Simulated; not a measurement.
**Property card for BeBr3**

Level of theory: DFT PBE, scalar-relativistic, plane waves, PAW.

Settings: cutoff 420 eV, Γ-centred mesh 12×12×10 on the computed 4-atom cell, Gaussian smearing of 0.10 eV; no spin polarisation.

The structure is relaxed at this level of theory with its symmetry kept, and needn't be the ground state of this composition.

```
Be Br
1.0
     5.16449    0.00000    0.00000
    -2.58225    4.47258    0.00000
     0.00000    0.00000    4.36085
Be Br
1 3
Direct
  0.00000 0.00000 0.00000
  0.00000 0.00000 0.50000
  0.33333 0.66667 0.00000
  0.66667 0.33333 0.00000
```

```json
{
 "Space group": "P6/mmm (No. 191)",
 "Volume per atom": "25.18 Å³",
 "Formation energy from the elements' standard states (uncorrected)": "-0.046 eV/atom",
 "Kohn–Sham band gap": "none (metal)",
 "Density of states at the Fermi level": "2.2 states/eV per cell",
 "Orbital (Löwdin) character within 0.5 eV of the Fermi level": "Br 4p 97 %",
 "Bader charge by site (e)": "Be (1 in the cell) 1.56, Br (1 in the cell) -0.92, Br (2 in the cell) -0.32"
}
```

The cell holds layers, chains or molecules and no dispersion correction was added, so their binding is poorly described. Spin polarisation was left out, and a magnetic state may lie lower.

Another cell of BeBr3 relaxed alike, in P6_3/mmc, lies 0.30 eV/atom lower, so this cell isn't the stable form at this level.

The cell was found from a structure generator's guess, not taken from experiment. Löwdin shares on free-atom orbitals overweight diffuse shells.

Wall time of the runs, where recorded: PBE single point (4 atoms), 36 s; PBE cell relaxation (2 runs, 4 to 8 atoms), 11 s to 2.5 min each. They ran on one thread of Intel Xeon 6975P-C (Granite Rapids). Launch command: `dft run input.yaml --threads 1 --pin off --max-ram 2560MiB --backend cpu --events-out ev --progress --plain --runs-dir out`. Each time covers all that its run computed. The hosts were shared with other jobs. The program was a development build.
